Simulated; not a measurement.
The calculation used DFT PBE, scalar-relativistic, plane waves, PAW. Cutoff 420 eV, Γ-centred meshes of about 0.25 Å⁻¹ or finer for metals and 0.3 Å⁻¹ for insulators (2π included), Gaussian smearing. No spin polarisation.

All energies are static (0 K, no zero-point motion).

Two relaxed structures of Cd2S:

A. Space group P-4m2 (No. 115), tetragonal, a = 4.104 Å, c = 9.125 Å. Cd on a site of symmetry 2mm has 2 S at 2.61 Å, 1 Cd at 2.79 Å and 4 Cd at 3.22 Å; Cd on a site of symmetry -4m2 has 4 S at 2.57 Å; Cd on a second site of symmetry -4m2 has 8 Cd at 3.22 Å and 4 S at 3.65 Å; around S lie 4 Cd at 2.57–2.61 Å and 2 Cd at 3.65 Å.

B. Space group Cmcm (No. 63), orthorhombic, a = 3.786 Å, b = 12.754 Å, c = 5.625 Å. Around Cd on its first site lie 4 S at 2.75–2.83 Å and 2 Cd at 3.11 Å; Cd on its second site is surrounded by 2 S at 2.69 Å and 4 Cd at 2.94–3.11 Å; S is surrounded by 6 Cd at 2.69–2.83 Å.

Question: Which is lower in energy, and by how much?

Answer: A is lower, by 54 meV/atom. A has space group P-4m2 (No. 115), 25.6 Å³/atom and no gap on its mesh; B has space group Cmcm (No. 63), 22.6 Å³/atom and no gap. Counting S atoms around Cd (those within 1.25 times the shortest such distance or 1.15 times the sum of covalent radii; the shortest distance is added where it is long for a bond; a slash parts the counts of unlike sites), A has Cd 2/4/4 from 3.6 Å and B has Cd 2/4. The lower one is the more open, so pressure narrows the difference. Both come from trial cells of a structure search.

With atoms moved at random, A came back, yet its phonons dip to 10i cm⁻¹, so its stability is open. Other cells relaxed within their symmetry can be saddle points.

Wall time of the runs, where recorded: PBE cell relaxation (2 runs, 6 atoms), 80 s to 1.9 min each on one thread; PBE phonon run, 7.5 min on 3 threads. They ran on Intel Xeon 6975P-C (Granite Rapids). Launch command of the longest: `dft run input.yaml --threads 3 --pin off --max-ram 7680MiB --backend cpu --events-out ev --progress --plain --runs-dir out`. This isn't a like-for-like benchmark. The hosts were shared, so the times are rough. The program was a development build.
